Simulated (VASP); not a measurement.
## From VASP inputs to the unnamed code: TlBr (zincblende)

INCAR

```
PREC = Accurate
ISIF = 3
SIGMA = 0.02
NBANDS = 17
IBRION = 2
EDIFF = 1E-7
LCHARG = .FALSE.
LREAL = .FALSE.
NSW = 40
ISMEAR = -1
GGA = PE
LWAVE = .FALSE.
LASPH = .TRUE.
EDIFFG = -5E-3
ENCUT = 600
NELM = 120
```

KPOINTS

```
KPOINTS created by Atomic Simulation Environment
0
Gamma
8 8 8
0 0 0
```

POSCAR

```
Tl Br
 1.0000000000000000
     0.0000000000000000    2.9206995417999999    2.9206995417999999
     2.9206995417999999    0.0000000000000000    2.9206995417999999
     2.9206995417999999    2.9206995417999999    0.0000000000000000
 Tl  Br
   1   1
Cartesian
  0.0000000000000000  0.0000000000000000  0.0000000000000000
  1.4603497709000000  1.4603497709000000  1.4603497709000000
```

VASP ran with the recommended PBE PAW datasets (20 valence electrons in the cell).

**Question.** Write an unnamed-code input for this cell and level of theory.

**Answer.** 

```yaml
crystal:
  lattice:
    - [0.0, 2.9206995418, 2.9206995418]
    - [2.9206995418, 0.0, 2.9206995418]
    - [2.9206995418, 2.9206995418, 0.0]
  atoms:
    - { symbol: Tl, position: [0.0, 0.0, 0.0] }
    - { symbol: Br, position: [0.25, 0.25, 0.25] }
kpoints:
  mp_grid: { grid: [8, 8, 8] }
hamiltonian:
  xc: pbe
scf:
  occupations: { method: fermi_dirac, width: 0.02 }
relax:
  f_tol: 0.005
  cell: {}
```

Other inputs would serve too.

|  | VASP | unnamed code |
| --- | --- | --- |
| relaxed cell vector lengths | 5.302, 5.302, 5.302 Å | 5.305, 5.305, 5.305 Å |
| relaxed cell volume | 105.42 Å³ | 105.57 Å³ |

Datasets and cutoffs are each program's own. VASP's cell holds 20 valence electrons and the unnamed code's 20.

Time and hardware: the PBE relaxation behind this (2 atoms in its input) took 54 s of wall time on one MPI rank of Intel Xeon 6975P-C. Launch command: `mpirun -np 1 vasp_std`. The host was shared, so the time is rough.
